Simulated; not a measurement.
# HgS: the cost of one run

Method: DFT LDA, frozen-core PAW, scalar-relativistic unless said.

3 further runs of the same task are left out: 1 that didn't finish, 2 set aside as unsound or not needed. Runs told in other sessions of the task aren't counted.

## 1. The structure to begin with

It takes space group P3_221 (No. 154, trigonal). The conventional cell has a = 4.145 Å, b = 4.145 Å, c = 9.496 Å, α = 90.00°, β = 90.00°, γ = 120.00°. Hg (site symmetry 2) is surrounded by 2 S at 2.37 Å. S (site symmetry 2) is surrounded by 2 Hg at 2.37 Å.

Coordinates:

```xyz
6
Lattice="4.1450 0.0000 0.0000 -2.0725 3.5897 0.0000 0.0000 0.0000 9.4960" Properties=species:S:1:pos:R:3 pbc="T T T"
Hg    2.9836    0.0000    6.3307
Hg   -1.4918    2.5838    3.1653
Hg    0.5807    1.0058    0.0000
S     2.0265    0.0000    1.5827
S    -1.0132    1.7550    7.9133
S     1.0593    1.8347    4.7480
```

Cartesian axes are those of the input's lattice vectors. The structure goes back to a database entry.

## 2. Cell and atoms relaxed, PAW

File input.yaml:

```yaml
crystal:
  lattice:
    - [4.14500000001, 0.0, 0.0]
    - [-2.0725, 3.58967529869, 0.0]
    - [0.0, 0.0, 9.496]
  atoms:
    - { symbol: Hg, position: [0.7198, 0.0, 0.666666666667] }
    - { symbol: Hg, position: [0.0, 0.7198, 0.333333333333] }
    - { symbol: Hg, position: [0.2802, 0.2802, 0.0] }
    - { symbol: S, position: [0.4889, 0.0, 0.166666666667] }
    - { symbol: S, position: [0.0, 0.4889, 0.833333333333] }
    - { symbol: S, position: [0.5111, 0.5111, 0.5] }
kpoints:
  mp_grid: { grid: [8, 8, 4] }
scf:
  occupations: { method: fermi_dirac, width: 0.08 }
hamiltonian:
  xc: lda
  pseudopotentials: { kind: paw }
relax:
  f_tol: 0.002
  max_steps: 80
  cell: {}
output:
  forces: true
  stress: true
```

Run with:

```bash
dft run input.yaml --threads 2 --pin off --max-ram 6144MiB --backend cpu --events-out ev --progress --plain --runs-dir out
```

**Question.** How long does this run take on 2 threads of Arm Neoverse V2, shared host, and how much memory does it need?

About 53 s, with a peak of 0.45 GiB.
